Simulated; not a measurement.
# From formation energies to a reaction energy: Al7Cu

The calculation used DFT PBE, scalar-relativistic, plane waves, PAW. Settings: cutoff 420 eV, Γ-centred meshes spaced at most about 0.3 Å⁻¹, and about 0.25 Å⁻¹ or finer for metals (2π included), Gaussian smearing. No spin polarisation.

Formation energies are uncorrected and refer to the elements' standard structures at the same level.

Temperature and zero-point effects are left out.

A trial structure of Al7Cu (reached from: random cell; relaxed: space group Fm-3m (No. 225), a = 7.960 Å) has a formation energy of -0.015 eV/atom. At its composition the lowest mixture among the elements and 6 reference phases computed alike (others may be missing) consists of these:

```json
{"phase": "Al (solid)", "source": "element", "ΔE_f (eV/atom)": "0.000"}
{"phase": "Al2Cu (Fm-3m)", "source": "Materials Project", "ΔE_f (eV/atom)": "-0.185"}
```

Task: Write the balanced decomposition and find its energy per atom, per formula unit and per mole of formula units.

Result: Balancing Al and Cu gives Al7Cu → 5 Al + Al2Cu. The left side holds 8 atoms, and the products take 5/8 (Al) and 3/8 (Al2Cu) of them. The mixture therefore lies at 5/8 × (0.000) + 3/8 × (-0.185) = -0.069 eV/atom. The reaction energy is -0.069 − (-0.015) = -0.054 eV/atom. Times 8 atoms that is -0.432 eV per Al7Cu, and times 96.485 it is -42 kJ per mole of Al7Cu. Decomposition is downhill, so the trial structure is unstable against this mixture.
